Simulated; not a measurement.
**Structures of NaCa3Hg: which is lowest?**

Plane-wave DFT with scalar-relativistic PAW potentials, cutoff 420 eV, Γ-centred meshes chosen by cell and gap, Gaussian smearing with energies taken to zero width. Every cell was relaxed (cell and atoms) in a run of its own, within the symmetry of its start. Functional: PBE.

Relaxed structures (starts from databases or built by putting these elements on another compound's sites):
A. Pm-3m, 5 atoms in the computed cell, a = 5.971 Å; sites (symmetry × multiplicity) Na m-3m × 1, Ca 4/mm.m × 3, Hg m-3m × 1; start: built
B. R-3c, 10 atoms in the computed cell, a = 9.993 Å, c = 12.085 Å; sites (symmetry × multiplicity) Na -3. × 6, Ca .2 × 18, Hg 32 × 6; start: built

Rank them by energy. Could pressure change the order?

```tsv
structure	group	E − E(lowest) (meV/atom)	V (Å³/atom)	gap on mesh (eV)
B	R-3c	0.0	34.84	0.00
A	Pm-3m	24.5	42.58	0.00
```

B is lowest, 24 meV/atom under A. The lowest is also the densest of these, so pressure wouldn't bring one of the others in at first order. Other structures may lie lower than all of these, and vibrations aren't counted.

Spin-orbit coupling is left out, which matters for the bands of heavy elements.

Cost: of two timed runs behind this (PBE cell relaxation; inputs of 5 to 10 atoms), the shorter needed 18 s of wall time and the longer 3 min, on one thread of Arm Neoverse V2. Launch command: `dft run input.yaml --threads 1 --pin off --max-ram 2560MiB --backend cpu --events-out ev --progress --plain --runs-dir out`. The hosts were shared, and the program was a development build.
